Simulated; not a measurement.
Level of theory: DFT PBE, scalar-relativistic, plane waves, PAW. All cells share a 420 eV cutoff and Γ-centred k meshes spaced about 0.3 Å⁻¹ or finer (0.25 for metals, 2π included). No spin polarisation in the final relaxations.

All energies are static (0 K, no zero-point motion). All come from trial cells, and lower structures may exist.

Problem. These unrelaxed guesses for NbAl4Ga2 are each relaxed within their symmetry. Order them by the energy at which they end, lowest first.
A.

```
Al Nb Ga
1.0
    -2.42637    2.42637    4.68770
     2.42637   -2.42637    4.68770
     2.42637    2.42637   -4.68770
Al Nb Ga
4 1 2
Direct
  0.50000 0.50000 0.50000
  0.00000 0.00000 0.50000
  0.50000 0.00000 0.00000
  0.00000 0.50000 0.00000
  0.50000 0.50000 0.00000
  0.50000 0.00000 0.50000
  0.00000 0.50000 0.50000
```

B.

```
Al Nb Ga
1.0
     2.02128   -6.82431    0.00000
     2.02128    6.82431    0.00000
     0.00000    0.00000    3.99942
Al Nb Ga
4 1 2
Direct
  0.81034 0.18966 0.50000
  0.18966 0.81034 0.50000
  0.69611 0.30389 0.00000
  0.30389 0.69611 0.00000
  0.00000 0.00000 0.00000
  0.58927 0.41073 0.50000
  0.41073 0.58927 0.50000
```

C.

```
Al Nb Ga
1.0
     4.57064    0.00000    0.00000
    -2.28532    3.95829    0.00000
     0.00000    0.00000    6.73094
Al Nb Ga
4 1 2
Direct
  0.50000 0.00000 0.50000
  0.00000 0.50000 0.50000
  0.50000 0.50000 0.50000
  0.00000 0.00000 0.00000
  0.00000 0.00000 0.50000
  0.33333 0.66667 0.88333
  0.66667 0.33333 0.11667
```

Solution. A (ends in I4/mmm, 0 meV/atom), B (ends in Cmmm, 62 meV/atom), C (ends in P6/mmm, 229 meV/atom).

With atoms moved at random, I4/mmm and Cmmm came back. Without a clear test, and held by symmetry: P6/mmm. Some candidate types were left out of the draw beforehand, so a known form may be missing.

Cost: 6 of the runs behind this (inputs of 7 atoms; 1 unconverged or failed) lasted 14 to 80 s of wall time each (median 26 s), on one thread of Intel Xeon 6975P-C (Granite Rapids). Launch command: `dft run input.yaml --threads 1 --pin off --max-ram 2560MiB --backend cpu --events-out ev --progress --plain --runs-dir out`. The hosts were shared with other jobs. The program was a development build.
